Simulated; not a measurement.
The calculation used DFT PBE, scalar-relativistic, plane waves, PAW. Settings: cutoff 420 eV, Γ-centred meshes spaced at most about 0.3 Å⁻¹, and about 0.25 Å⁻¹ or finer for metals (2π included), Gaussian smearing. No spin polarisation in the final relaxations.

These are static total energies at zero pressure.

Two forms of AlBSb2 were relaxed alike.

1.

```xyz
4
Lattice="2.0242 1.1687 6.8044 -2.0242 1.1687 6.8044 0.0000 -2.3373 6.8044" Properties=species:S:1:pos:R:3 pbc="T T T"
Al    0.0000    0.0000   17.8886
B     0.0000    0.0000    7.6833
Sb    0.0000    0.0000    0.1716
Sb    0.0000    0.0000    9.9796
```

2.

```xyz
4
Lattice="4.0229 0.0000 0.0000 0.0000 4.0229 0.0000 0.0000 0.0000 5.9252" Properties=species:S:1:pos:R:3 pbc="T T T"
Al    0.0000    0.0000    0.0000
B     2.0114    2.0114    2.9626
Sb    2.0114    0.0000    4.2286
Sb    0.0000    2.0114    1.6967
```

Task: Which form is favoured at zero pressure, and by what margin per atom?

Result: Cell 2 is lower, by 22 meV/atom. Cell 1 has Al and B ordered on zinc blende sites, space group R3m (No. 160), 24.1 Å³/atom and no gap on its mesh; cell 2 has Al and B ordered on zinc blende sites, space group P-4m2 (No. 115), 24.0 Å³/atom and no gap. Even the lower one lies +0.28 eV/atom against the reference forms of the elements (uncorrected), so neither is stable at this level. In cell 1, around Al lie 4 Sb at 2.59–2.70 Å; around B lie 1 Sb at 2.30 Å and 3 Sb at 2.44 Å; around Sb on its first site lie 3 B at 2.44 Å and 1 Al at 2.70 Å; 1 more site not described. In cell 2, Al is surrounded by 4 Sb at 2.63 Å; B has 4 Sb at 2.38 Å; Sb is surrounded by 2 B at 2.38 Å and 2 Al at 2.63 Å. Both come from invented guesses.

These runs have no spin–orbit coupling, which can matter for Sb. The zero gap of R3m, P-4m2 may come from the functional, which often closes small gaps, or the cell may be a true semimetal. Cells relaxed within their symmetry can be saddle points.

Timing: of two of the runs behind this (PBE cell relaxation; inputs of 4 atoms), the shorter took 2.2 min of wall time and the longer 4.2 min, on one thread of AMD EPYC 7R43 (Zen 3). Launch command: `dft run input.yaml --threads 1 --pin off --max-ram 2560MiB --backend cpu --events-out ev --progress --plain --runs-dir out`. The hosts were shared, and the program was a development build.
